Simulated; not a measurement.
The elements of this relaxed trial crystal are hidden behind letters.

```
lattice vectors (Å)
   4.6874    0.0000    0.0000
   0.0000    4.6874    0.0000
   0.0000    0.0000   13.2426
fractional positions
X 0.5000 0.5000 0.2505
X 0.0000 0.0000 0.5000
X 0.5000 0.5000 0.7495
Z 0.0000 0.0000 0.0000
Q 0.5000 0.0000 0.3753
Q 0.0000 0.5000 0.6247
Q 0.5000 0.0000 0.8740
Q 0.0000 0.5000 0.1260
```

These are results of DFT PBE, scalar-relativistic, plane waves, PAW, not measurements. The final run on the 8-atom cell used 420 eV, a Γ-centred 8×8×4 mesh, 0.01 eV smearing and no spin polarisation.

```
Space group                              : P-4m2 (No. 115)
Conventional cell                        : a = 4.687 Å, c = 13.243 Å
Volume per atom                          : 36.37 Å³
Density                                  : 5.98 g/cm³
Energy over the elements                 : −0.390 eV/atom
Gap on the 8×8×4 mesh of the 8-atom cell : 0.18 eV
```

Energies are uncorrected and count from the elements' standard states at the same level.

Task: X is a d-block element of period 5, Z is a d-block element of period 6 and Q is a p-block element of period 5. Which elements are they?

Result: X = Cd, Z = Hg, Q = Te, so the formula is Cd3HgTe4. Density times volume gives a mean mass of 5.98 × 36.37/1.6605 = 131.0 u per atom, and this set has 131.0 u. Cd on a site of symmetry 2mm has 4 Te at 2.87 Å; around Hg lie 4 Te at 2.88 Å; Te on its first site is surrounded by 4 Cd at 2.87 Å; 2 more sites not described. Other sets within the hints have nearly the same mass, so mass alone doesn't settle it; this one was computed.

Spin–orbit coupling, which can matter for Hg and Te, is left out. Kohn–Sham gaps at this level usually fall short of measured ones. The missing spin–orbit coupling can work the other way here. Symmetry constrained the relaxation, so the result can be a saddle point.

Wall time of the runs with 8 atoms in the input, where recorded: PBE single point, 13 s; PBE cell relaxation (2 runs), 89 s to 8 min each. They ran on one thread of Arm Neoverse V2. Launch command: `dft run input.yaml --threads 1 --pin off --max-ram 2560MiB --backend cpu --events-out ev --progress --plain --runs-dir out`. Each time covers all that its run computed. The hosts were shared, and the program was a development build.
